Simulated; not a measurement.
Phonon spectrum of BeH₂

Computed with DFT PBE, scalar-relativistic, plane waves, PAW. Cutoff 420 eV, 6×6×6 k-points (Γ-centred), fixed occupations. No spin polarisation. Phonons by linear response, acoustic sum rule imposed.

The cell, relaxed at this level:
```
Be H
1.0
     3.23662   -3.14415    0.00060
     3.23662    3.14415    0.00060
    -3.23142    0.00000    4.72442
Be H
4 8
Direct
  0.76469 0.65110 0.74531
  0.34890 0.23531 0.25469
  0.85366 0.95700 0.25171
  0.04300 0.14634 0.74829
  0.46016 0.53984 0.50000
  0.73996 0.65653 0.99207
  0.78974 0.97770 0.75827
  0.01472 0.45622 0.71889
  0.02230 0.21026 0.24173
  0.54378 0.98528 0.28111
  0.34347 0.26004 0.00793
  0.08273 0.91727 0.50000
```

The cell was found from a structure generator's guess, not taken from experiment. The q mesh is coarse, so values between its points are rough.

Force constants from linear response on a 2×2×2 q mesh.

Question: Is the structure dynamically stable on this mesh?

Answer: No: at q = (0.000, 0.000, -0.500) a mode is imaginary, 59i cm⁻¹.

Question: Give the frequencies (cm⁻¹; i marks imaginary ones) at the irreducible q points, in fractions of the reciprocal vectors, the Γ row without the LO field.

Answer:
| q | star | frequencies |
| --- | --- | --- |
| 0.000 0.000 0.000 | 1 | 0 0 0 248 277 310 354 387 398 401 450 496 533 552 656 657 746 759 807 869 1007 1036 1162 1197 1219 1236 1273 1374 1701 1799 1844 1889 1923 1925 1930 2077 |
| 0.000 0.000 -0.500 | 1 | 59i 188 204 239 267 307 350 360 376 432 468 492 538 556 618 705 721 749 847 898 1013 1036 1159 1200 1232 1241 1270 1375 1738 1810 1875 1889 1917 1944 1969 2104 |
| 0.000 -0.500 0.000 | 2 | 130 160 214 229 259 302 340 345 367 438 450 487 522 569 615 628 763 793 813 878 1018 1109 1140 1191 1218 1259 1278 1387 1707 1815 1840 1902 1912 1954 1992 2090 |
| 0.000 -0.500 -0.500 | 2 | 134 154 206 228 272 304 338 355 406 420 453 492 515 586 608 675 740 763 804 884 1022 1105 1145 1182 1217 1258 1289 1387 1716 1822 1836 1901 1921 1956 1970 2088 |
| -0.500 -0.500 0.000 | 1 | 41 140 240 260 290 295 334 354 359 400 406 507 535 550 608 686 697 822 829 863 1100 1107 1146 1159 1199 1237 1305 1397 1708 1805 1849 1913 1929 1949 1970 2085 |
| -0.500 -0.500 -0.500 | 1 | 120 156 234 262 299 310 348 355 367 412 412 450 515 581 674 687 707 770 793 896 1094 1120 1138 1166 1188 1245 1310 1389 1702 1799 1838 1896 1913 1953 2015 2086 |

The PBE phonon run behind this took 6.2 min on 4 threads of Arm Neoverse V2, with a peak memory of 1 GiB. The command was `dft run input.yaml --threads 4 --pin off --max-ram 8192MiB --backend cpu --events-out ev --progress --plain --runs-dir out`. The host was shared, and the program was a development build.
